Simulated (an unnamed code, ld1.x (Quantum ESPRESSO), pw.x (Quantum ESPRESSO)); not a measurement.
**From atom to crystal: RRKJ potential for Li**

lithium, norm-conserving RRKJ (Kleinman–Bylander form), made with ld1.x (Quantum ESPRESSO) 7.5 (LDA (PW92), scalar-relativistic). Core [He], reference 2s1 2p0. Waves: 2p (bound, empty): rc 4.20 bohr; 3d channel at 0.25 Ry: rc 4.25 bohr; 2s (bound): rc 2.50 bohr. Local part: the s channel. Core correction: a·sin(br)/r model core, default radius (core density twice the valence density).

Crystal test: fcc Li in pw.x 7.5, no spin, 13³ k-points, Fermi–Dirac smearing 0.01 Ry, cutoffs 50/200 Ry. The reference is all-electron LAPW (unnamed code) with the same functional, mesh and smearing; V0 and B0 come from Birch–Murnaghan fits to the pressures at five volumes. Errors are pseudo minus all-electron; Δ is the rms difference of the E(V) curves that follow from these fits, minima aligned, over ±6 % about the mean V0. Mesh and smearing are coarse, so the numbers serve the comparison and aren't converged zero-temperature values; the lattice is a test structure that the element need not adopt.

| V (Å³/atom) | P all-electron (GPa) | P pseudo (GPa) |
| --- | --- | --- |
| 18.111 | 0.78 | -0.26 |
| 18.587 | 0.35 | -0.59 |
| 19.064 | -0.04 | -0.89 |
| 19.541 | -0.39 | -1.16 |
| 20.017 | -0.70 | -1.40 |

All-electron: a0 = 4.237 Å (V0 = 19.01 Å³/atom), B0 = 14.9 GPa.

Pseudopotential: mean pressure error (GPa): -0.86. The pressure does not cross zero within the volumes sampled, so no fit is given. The largest radius (4.25 bohr) exceeds half the bond length (2.83 bohr), so the spheres overlap, which is one possible source of error among others. This is a poor potential for the solid.

At the middle volume, how do free energy and pressure move when the wave cutoff is lowered (ecutrho kept at four times it)?

```tsv
cutoff (Ry)	shift of F (meV/atom)	shift of P (GPa)
22	+0.1	-0.00
30	+0.1	-0.00
40	+0.0	+0.00
```

Input at the middle volume:

```
&control
  calculation='scf', prefix='x', pseudo_dir='./', outdir='./tmp', tstress=.true., disk_io='none'
/
&system
  ibrav=0, nat=1, ntyp=1, ecutwfc=50, ecutrho=200, nbnd=7,
  occupations='smearing', smearing='fd', degauss=0.01
/
&electrons
  conv_thr=1e-09, mixing_beta=0.4, electron_maxstep=70
/
ATOMIC_SPECIES
Li 1.0 Li.UPF
CELL_PARAMETERS angstrom
  0.00000000 2.12028713 2.12028713
  2.12028713 0.00000000 2.12028713
  2.12028713 2.12028713 0.00000000
ATOMIC_POSITIONS crystal
Li 0.0000 0.0000 0.0000
K_POINTS automatic
13 13 13 0 0 0
```

```bash
pw.x < Li.scf.in > Li.scf.out
```

Lines of the output:

```
Message from routine setup:
     using ibrav=0 with symmetry is DISCOURAGED, use correct ibrav instead
     lattice parameter (alat)  =       5.6664  a.u.
     unit-cell volume          =     128.6502 (a.u.)^3
     number of electrons       =         1.00
     number of Kohn-Sham states=            7
     kinetic-energy cutoff     =      50.0000  Ry
     charge density cutoff     =     200.0000  Ry
     scf convergence threshold =      1.0E-09
     Exchange-correlation= PW
     number of k points=    84  Fermi-Dirac smearing, width (Ry)=  0.0100
     iteration #  1     ecut=    50.00 Ry     beta= 0.40
     total energy              =      -0.65016638 Ry
     estimated scf accuracy    <       0.00043818 Ry
     iteration #  2     ecut=    50.00 Ry     beta= 0.40
     total energy              =      -0.65014883 Ry
     estimated scf accuracy    <       0.00015701 Ry
     iteration #  3     ecut=    50.00 Ry     beta= 0.40
     total energy              =      -0.65014893 Ry
     estimated scf accuracy    <          3.7E-09 Ry
     iteration #  4     ecut=    50.00 Ry     beta= 0.40
     total energy              =      -0.65014894 Ry
     estimated scf accuracy    <          1.9E-09 Ry
     iteration #  5     ecut=    50.00 Ry     beta= 0.40
     the Fermi energy is     0.5059 ev
!    total energy              =      -0.65014894 Ry
     estimated scf accuracy    <          2.8E-12 Ry
     smearing contrib. (-TS)   =      -0.00230861 Ry
     The total energy is F=E-TS. E is the sum of the following terms:
     one-electron contribution =       0.43050185 Ry
     hartree contribution      =       0.00147942 Ry
     xc contribution           =      -0.50768103 Ry
     ewald contribution        =      -0.57214056 Ry
     convergence has been achieved in   5 iterations
          total   stress  (Ry/bohr**3)                   (kbar)     P=       -8.89
     Message from routine punch:
     Nothing written, as per user request (disk_io='none')
```

The run at the middle volume (84 k-points, 5 iterations) took about 3.4 s on one core of a shared host (Neoverse-V1, 32 threads, 247 GiB, load 30).
